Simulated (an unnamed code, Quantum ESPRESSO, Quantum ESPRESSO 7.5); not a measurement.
# Ballistic transmission: 4 layers of Pd in Mo(110), on the host's sites

How well does the junction conduct in the ballistic limit? It is: 4 layers of Pd in Mo(110), on the host's sites.

Program: Quantum ESPRESSO 7.5. Level of theory: plane-wave DFT, PBEsol, GBRV ultrasoft pseudopotentials (cross-check by the unnamed code with PAW datasets). Results are calculated unless marked as measured.

## Step 1: The structure

The cell holds 20 atoms: 16 Mo and 4 Pd. Cell: a = 3.160 Å, b = 2.737 Å, c = 44.414 Å, α = 90.0°, β = 90.0°, γ = 54.7°. It derives from Mo. Regions: left lead, 8 atoms (8 Mo); channel, 4 atoms (4 Pd); right lead, 8 atoms (8 Mo). The structure is stacked along c, and the current runs across the ab planes.

## Step 2: Self-consistent run

One periodic cell holds a stretch of lead, the junction and more lead; the atoms stay as built.

File scf.in:

```
&control
  prefix = 'scf'
  outdir = './out'
  pseudo_dir = './pseudo'
  calculation = 'scf'
  tprnfor = .true.
/
&system
  ibrav = 0
  nat = 20
  ntyp = 2
  ecutwfc = 40
  ecutrho = 200
  occupations = 'smearing'
  smearing = 'mv'
  degauss = 0.01
/
&electrons
  conv_thr = 1e-07
  mixing_beta = 0.25
  electron_maxstep = 120
  mixing_mode = 'local-TF'
/
ATOMIC_SPECIES
  Mo  95.9500  mo_pbesol_v1.uspp.F.UPF
  Pd  106.4200  pd_pbesol_v1.4.uspp.F.UPF
CELL_PARAMETERS angstrom
  3.16000000000000 0.00000000000000 0.00000000000000
  1.58000000000000 2.23445742854949 0.00000000000000
  0.00000000000000 0.00000000000000 44.41354461067830
ATOMIC_POSITIONS crystal
  Mo  0.000000000000 0.000000000000 0.000000000000
  Mo  0.500000000000 0.000000000000 0.050310270170
  Mo  0.000000000000 0.000000000000 0.100620540339
  Mo  0.500000000000 0.000000000000 0.150930810509
  Mo  0.000000000000 0.000000000000 0.201241080678
  Mo  0.500000000000 0.000000000000 0.251551350848
  Mo  0.000000000000 0.000000000000 0.301861621017
  Mo  0.500000000000 0.000000000000 0.352171891187
  Pd  0.000000000000 0.000000000000 0.401706485932
  Pd  0.500000000000 0.000000000000 0.450465405254
  Pd  0.000000000000 0.000000000000 0.499224324576
  Pd  0.500000000000 0.000000000000 0.547983243898
  Mo  0.000000000000 0.000000000000 0.597517838644
  Mo  0.500000000000 0.000000000000 0.647828108813
  Mo  0.000000000000 0.000000000000 0.698138378983
  Mo  0.500000000000 0.000000000000 0.748448649152
  Mo  0.000000000000 0.000000000000 0.798758919322
  Mo  0.500000000000 0.000000000000 0.849069189491
  Mo  0.000000000000 0.000000000000 0.899379459661
  Mo  0.500000000000 0.000000000000 0.949689729830
K_POINTS automatic
  9 11 1 0 0 0
```

The run is started by

```
$ OMP_NUM_THREADS=1 mpirun -n 4 pw.x -nk 4 -in scf.in > scf.out
```

The log of the run:

```text
Program PWSCF v.7.5 starts
[citation notice left out]

     Parallel version (MPI & OpenMP), running on       4 processor cores
     Number of MPI processes:                 4
     Threads/MPI process:                     1

     MPI processes distributed on     1 nodes
[...]
Current dimensions of program PWSCF are:
     Max number of different atomic species (ntypx) = 10
     Max number of k-points (npk) =  40000
     Max angular momentum in pseudopotentials (lmaxx) =  4
     Message from routine setup:
     using ibrav=0 with symmetry is DISCOURAGED, use correct ibrav instead

     K-points division:     npool     =       4
     Subspace diagonalization in iterative solution of the eigenvalue problem:
     a serial algorithm will be used

     G-vector sticks info
     --------------------
     sticks:   dense  smooth     PW     G-vecs:    dense   smooth      PW
     Sum         399     321    115               101159    72261   14577

     Using Slab Decomposition

     bravais-lattice index     =            0
     lattice parameter (alat)  =       5.9715  a.u.
     unit-cell volume          =    2116.2706 (a.u.)^3
     number of atoms/cell      =           20
     number of atomic types    =            2
     number of electrons       =       288.00
     number of Kohn-Sham states=          173
     kinetic-energy cutoff     =      40.0000  Ry
     charge density cutoff     =     200.0000  Ry
     scf convergence threshold =      1.0E-07
     mixing beta               =       0.2500
     number of iterations used =            8  local-TF  mixing
     Exchange-correlation= SLA  PW   PSX  PSC
                           (   1   4  10   8   0   0   0)

     celldm(1)=   5.971535  celldm(2)=   0.000000  celldm(3)=   0.000000
     celldm(4)=   0.000000  celldm(5)=   0.000000  celldm(6)=   0.000000

     crystal axes: (cart. coord. in units of alat)
               a(1) = (   1.000000   0.000000   0.000000 )
               a(2) = (   0.500000   0.707107   0.000000 )
               a(3) = (   0.000000   0.000000  14.054919 )

     reciprocal axes: (cart. coord. in units 2 pi/alat)
               b(1) = (  1.000000 -0.707107  0.000000 )
               b(2) = (  0.000000  1.414214  0.000000 )
               b(3) = (  0.000000  0.000000  0.071149 )

     PseudoPot. # 1 for Mo read from file:
     ./pseudo/mo_pbesol_v1.uspp.F.UPF
     Pseudo is Ultrasoft + core correction, Zval = 14.0
     Generated by new atomic code, or converted to UPF format
     Using radial grid of  889 points,  6 beta functions with:
                l(1) =   0
                l(2) =   0
                l(3) =   1
                l(4) =   1
                l(5) =   2
                l(6) =   2
     Q(r) pseudized with  6 coefficients,  rinner =    1.000   1.000   1.000
                                                       1.000   1.000

     PseudoPot. # 2 for Pd read from file:
     ./pseudo/pd_pbesol_v1.4.uspp.F.UPF
     Pseudo is Ultrasoft + core correction, Zval = 16.0
     Generated by new atomic code, or converted to UPF format
     Using radial grid of  887 points,  6 beta functions with:
                l(1) =   0
                l(2) =   0
                l(3) =   1
                l(4) =   1
                l(5) =   2
                l(6) =   2
     Q(r) pseudized with  8 coefficients,  rinner =    1.130   1.130   1.130
                                                       1.130   1.130

     atomic species   valence    mass     pseudopotential
     Mo               14.00    95.95000     Mo( 1.00)
     Pd               16.00   106.42000     Pd( 1.00)

      4 Sym. Ops. (no inversion) found

   Cartesian axes

     site n.     atom                  positions (alat units)
         1        Mo     tau(   1) = (   0.0000000   0.0000000   0.0000000  )
         2        Mo     tau(   2) = (   0.5000000   0.0000000   0.7071068  )
         3        Mo     tau(   3) = (   0.0000000   0.0000000   1.4142136  )
         4        Mo     tau(   4) = (   0.5000000   0.0000000   2.1213203  )
         5        Mo     tau(   5) = (   0.0000000   0.0000000   2.8284271  )
         6        Mo     tau(   6) = (   0.5000000   0.0000000   3.5355339  )
         7        Mo     tau(   7) = (   0.0000000   0.0000000   4.2426407  )
         8        Mo     tau(   8) = (   0.5000000   0.0000000   4.9497475  )
         9        Pd     tau(   9) = (   0.0000000   0.0000000   5.6459522  )
        10        Pd     tau(  10) = (   0.5000000   0.0000000   6.3312549  )
        11        Pd     tau(  11) = (   0.0000000   0.0000000   7.0165575  )
        12        Pd     tau(  12) = (   0.5000000   0.0000000   7.7018602  )
        13        Mo     tau(  13) = (   0.0000000   0.0000000   8.3980649  )
        14        Mo     tau(  14) = (   0.5000000   0.0000000   9.1051717  )
        15        Mo     tau(  15) = (   0.0000000   0.0000000   9.8122785  )
        16        Mo     tau(  16) = (   0.5000000   0.0000000  10.5193853  )
        17        Mo     tau(  17) = (   0.0000000   0.0000000  11.2264921  )
        18        Mo     tau(  18) = (   0.5000000   0.0000000  11.9335988  )
        19        Mo     tau(  19) = (   0.0000000   0.0000000  12.6407056  )
        20        Mo     tau(  20) = (   0.5000000   0.0000000  13.3478124  )

     number of k points=    50  Marzari-Vanderbilt smearing, width (Ry)=  0.0100
                       cart. coord. in units 2pi/alat
        k(    1) = (   0.0000000   0.0000000   0.0000000), wk =   0.0202020
        k(    2) = (   0.0000000   0.1285649   0.0000000), wk =   0.0404040
        k(    3) = (   0.0000000   0.2571297   0.0000000), wk =   0.0404040
        k(    4) = (   0.0000000   0.3856946   0.0000000), wk =   0.0404040
        k(    5) = (   0.0000000   0.5142595   0.0000000), wk =   0.0404040
        k(    6) = (   0.0000000   0.6428243   0.0000000), wk =   0.0404040
        k(    7) = (   0.1111111  -0.0785674   0.0000000), wk =   0.0404040
        k(    8) = (   0.1111111   0.0499974   0.0000000), wk =   0.0404040
        k(    9) = (   0.1111111   0.1785623   0.0000000), wk =   0.0404040
        k(   10) = (   0.1111111   0.3071272   0.0000000), wk =   0.0404040
[...]
k(   50) = (   0.4444444  -0.4428345   0.0000000), wk =   0.0404040

     Dense  grid:   101159 G-vectors     FFT dimensions: (  27,  24, 384)

     Smooth grid:    72261 G-vectors     FFT dimensions: (  25,  24, 360)

     Estimated max dynamical RAM per process >     597.70 MB

     Estimated total dynamical RAM >       2.26 GB

     Check: negative core charge=   -0.000002

[...]
19.5846  19.7805  19.7956  19.8294  19.8609  19.9949  20.1467  20.2080
    20.2173  20.2214  20.2680  20.3010  20.3232  20.3665  20.3816  20.4408
    20.5465  20.5891  20.6259  20.6491  20.6874  20.6884  20.7974  20.9261
    21.0586  21.3432  21.3444  21.4955  22.0480

          k = 0.0000 0.3857 0.0000 (  8936 PWs)   bands (ev):

   -40.7219 -40.7219 -40.6651 -40.6589 -40.6462 -40.6305 -40.6112 -40.5903
   -40.5701 -40.5486 -40.5261 -40.5063 -40.4895 -40.4753 -40.4649 -40.4564
   -29.8112 -29.8085 -29.6542 -29.6541 -29.6171 -29.6164 -29.2490 -29.2124
   -29.2079 -29.1948 -29.1272 -29.0649 -15.2368 -15.2170 -15.1827 -15.1376
   -15.0809 -15.0197 -14.9660 -14.9402 -14.9245 -14.9083 -14.9063 -14.8952
   -14.8945 -14.8813 -14.8765 -14.8640 -14.8633 -14.8394 -14.8351 -14.8198
   -14.7991 -14.7705 -14.7353 -14.6938 -14.6888 -14.6877 -14.6767 -14.6763
   -14.6707 -14.6642 -14.6509 -14.6487 -14.6043 -14.5947 -14.5597 -14.5177
   -14.5136 -14.4709 -14.4340 -14.4311 -14.4039 -14.3817 -14.3655 -14.3472
   -14.2719 -14.2078 -14.1610 -14.1307  15.1856  15.3294  15.3343  15.5581
    15.6273  15.8557  15.9603  15.9862  16.0080  16.0304  16.1592  16.2450
    16.2822  16.3023  16.4119  16.4583  16.4979  16.5750  16.6274  16.6994
    16.7474  16.7519  16.7618  16.7638  16.7882  16.7923  16.8137  16.8184
    16.9489  16.9757  17.1301  17.3178  17.3845  17.6195  17.7014  17.8268
    17.8659  17.9575  17.9764  18.0206  18.2328  18.2339  18.2602  18.2825
    18.4256  18.4367  18.5544  18.6465  18.7257  18.7477  18.8501  18.9327
    18.9426  19.0599  19.0643  19.0994  19.2496  19.5408  19.7449  19.8865
    19.9190  19.9846  20.0457  20.0767  20.0903  20.1139  20.1217  20.1465
    20.1674  20.2154  20.2321  20.2683  20.2824  20.3075  20.4413  20.6067
    20.6446  20.6972  20.7665  20.8556  20.9039  20.9270  21.0266  21.1231
    21.1836  21.2141  21.4990  21.5084  21.5143  21.6013  21.6210  21.6928
    21.7563  21.8166  21.8557  21.8845  21.9560

          k = 0.0000 0.5143 0.0000 (  9018 PWs)   bands (ev):

   -40.6621 -40.6621 -40.5993 -40.5940 -40.5825 -40.5683 -40.5507 -40.5318
   -40.5136 -40.4940 -40.4734 -40.4554 -40.4402 -40.4272 -40.4178 -40.4098
   -29.7979 -29.7957 -29.7283 -29.7281 -29.6488 -29.6481 -29.3075 -29.2611
   -29.2403 -29.2186 -29.1576 -29.0621 -15.2675 -15.2674 -15.2452 -15.2331
   -15.2134 -15.1893 -15.1619 -15.1340 -15.1276 -15.1099 -15.1055 -15.0814
   -15.0771 -15.0508 -15.0496 -15.0127 -15.0116 -14.9665 -14.9617 -14.9459
   -14.9243 -14.9074 -14.9055 -14.8981 -14.8947 -14.8912 -14.8583 -14.8458
   -14.8155 -14.7769 -14.7688 -14.7228 -14.6933 -14.6765 -14.6290 -14.6043
   -14.5848 -14.5466 -14.5154 -14.5135 -14.4924 -14.4757 -14.4229 -14.3397
   -14.2670 -14.2059 -14.1617 -14.1331  15.2917  15.4039  15.4106  15.4645
    15.5052  15.5155  15.6051  15.6201  15.6426  15.6541  15.6941  15.7055
    15.7096  15.8598  15.8917  15.9588  15.9616  16.0130  16.0753  16.1791
    16.2200  16.2898  16.3219  16.3651  16.3888  16.4743  16.5130  16.5132
    16.5440  16.5603  16.8527  16.8983  16.9548  17.3691  17.4816  17.5095
    17.5175  17.6252  17.9796  17.9884  18.1456  18.1858  18.4927  18.6587
    18.6772  18.8157  18.8986  18.9032  19.2364  19.2422  19.2554  19.3903
    19.5287  19.5352  19.6751  19.6821  19.8877  20.0623  20.1338  20.1953
    20.3068  20.5309  20.5707  20.6447  20.7345  20.7733  20.8966  20.9974
    21.0398  21.2765  21.3091  21.3396  21.5333  21.6549  21.7541  21.7712
    21.8398  21.9226  21.9540  22.0012  22.0985  22.1302  22.1846  22.3558
    22.4568  22.5337  22.5396  22.5627  22.9195  22.9435  22.9985  23.0137
    23.0929  23.0953  23.1828  23.2569  23.3493

          k = 0.0000 0.6428 0.0000 (  9048 PWs)   bands (ev):

   -40.6265 -40.6265 -40.5598 -40.5550 -40.5442 -40.5309 -40.5144 -40.4967
   -40.4797 -40.4612 -40.4418 -40.4249 -40.4106 -40.3984 -40.3895 -40.3819
   -29.7899 -29.7879 -29.7720 -29.7719 -29.6676 -29.6668 -29.3528 -29.3003
   -29.2595 -29.2112 -29.1756 -29.0604 -15.4557 -15.4545 -15.4376 -15.4201
   -15.3947 -15.3636 -15.3278 -15.2897 -15.2507 -15.2113 -15.1720 -15.1351
   -15.1028 -15.0766 -15.0628 -15.0535 -15.0467 -15.0409 -15.0357 -15.0316
   -15.0195 -15.0066 -14.9974 -14.9673 -14.9645 -14.9302 -14.9083 -14.8866
   -14.8416 -14.8390 -14.7921 -14.7650 -14.7450 -14.6965 -14.6795 -14.6515
   -14.6125 -14.5912 -14.5807 -14.5572 -14.5402 -14.5025 -14.4144 -14.3338
   -14.2636 -14.2047 -14.1621 -14.1346  15.0815  15.0963  15.1214  15.1355
    15.1409  15.1883  15.2083  15.2147  15.2237  15.3004  15.3336  15.4071
    15.4228  15.4632  15.4817  15.5800  15.6335  15.7468  15.7745  15.8088
    15.8659  15.9016  15.9479  16.0383  16.0714  16.1086  16.1177  16.2939
    16.3146  16.3485  16.6891  16.9025  16.9827  17.1143  17.2622  17.3945
    17.6506  17.7548  17.7606  17.8018  18.3197  18.4934  18.5132  18.5851
    18.7624  19.0309  19.1284  19.2582  19.3491  19.3865  19.6701  19.9699
    19.9900  20.1403  20.2247  20.2359  20.4648  20.5588  20.6309  20.6631
    20.7195  20.7758  20.8222  20.8818  20.9044  21.0972  21.2607  21.3880
    21.4156  21.4717  21.6243  21.6842  21.8216  21.9428  22.0828  22.0914
    22.3195  22.6897  22.8265  22.9970  23.0284  23.2958  23.3141  23.7130
    23.7658  23.9828  24.0022  24.0227  24.0344  24.1104  24.1886  24.2001
    24.2461  24.2800  24.3054  24.3681  24.4413

[...]
the Fermi energy is    20.3637 ev

!    total energy              =   -3023.95994230 Ry
     estimated scf accuracy    <       0.00000003 Ry
     smearing contrib. (-TS)   =       0.00093269 Ry
     internal energy E=F+TS    =   -3023.96087499 Ry

     The total energy is F=E-TS. E is the sum of the following terms:
     one-electron contribution =    -913.71243628 Ry
     hartree contribution      =     647.38288116 Ry
     xc contribution           =    -431.72983699 Ry
     ewald contribution        =   -2325.90148287 Ry

     convergence has been achieved in  45 iterations

     negative rho (up, down):  3.160E-01 0.000E+00

     Forces acting on atoms (cartesian axes, Ry/au):

     atom    1 type  1   force =     0.00000000    0.00000000    0.00025485
     atom    2 type  1   force =     0.00000000    0.00000000    0.00011311
     atom    3 type  1   force =     0.00000000    0.00000000   -0.00028990
     atom    4 type  1   force =     0.00000000   -0.00000000   -0.00046562
     atom    5 type  1   force =     0.00000000    0.00000000    0.00164310
     atom    6 type  1   force =     0.00000000    0.00000000   -0.00036622
     atom    7 type  1   force =     0.00000000    0.00000000    0.00657252
     atom    8 type  1   force =     0.00000000    0.00000000    0.00292959
     atom    9 type  2   force =     0.00000000    0.00000000   -0.02722185
     atom   10 type  2   force =     0.00000000    0.00000000    0.00015712
     atom   11 type  2   force =     0.00000000    0.00000000   -0.00016806
     atom   12 type  2   force =     0.00000000    0.00000000    0.02719826
     atom   13 type  1   force =     0.00000000    0.00000000   -0.00293815
     atom   14 type  1   force =     0.00000000    0.00000000   -0.00655393
     atom   15 type  1   force =     0.00000000    0.00000000    0.00036831
     atom   16 type  1   force =     0.00000000    0.00000000   -0.00164496
     atom   17 type  1   force =     0.00000000    0.00000000    0.00047763
     atom   18 type  1   force =     0.00000000    0.00000000    0.00029904
     atom   19 type  1   force =     0.00000000    0.00000000   -0.00011793
     atom   20 type  1   force =     0.00000000    0.00000000   -0.00024690

     Total force =     0.039883     Total SCF correction =     0.001200

[...]
=------------------------------------------------------------------------------=
   JOB DONE.
=------------------------------------------------------------------------------=
```

Elapsed: 86 min, on 4 MPI ranks of Arm Neoverse V1, shared host; peak memory 2.4 GiB; 5.7 h of CPU time.

Read from the output:

| Item | Value |
| --- | --- |
| free energy | -41143.0710 eV |
| Fermi energy | 20.36 eV |

The program's own clock; routines nest. Time by routine:

```tsv
routine	wall time (s)	calls
electrons	5104	1
PWSCF	5100	1
c_bands	4721	45
cegterg	4506	602
h_psi	2216	3518
fftw	1432	757221
vloc_psi	1350	3518
calbec	567	4155
h_psi:calbec	427.3	3518
add_vuspsi	424	3518
s_psi	423.8	3518
sum_band	363.8	45
cdiaghg	168	3492
init_run	39.02	1
```

The run needed 45 iterations to bring the estimated error under 1e-07 Ry; the largest force on any atom, held or free, is 0.70 eV/Å.

(Continued in part 2 of 4.)

[Logs are printed without paths, hosts, clocks, repeated set-up lines and the standing remarks that a program may print on its own settings, such as how far it seeks lower states.]

[Hosts, paths, dates, database ids (printed as entryN), source tags and the programs' standing remarks are cut or masked in the printed files.]

[Maps of the electrostatic potential energy from the unnamed code leave out the sawtooth potential of an applied field or a dipole correction, so their vacuum need not be flat; planar profiles and work functions include it.]
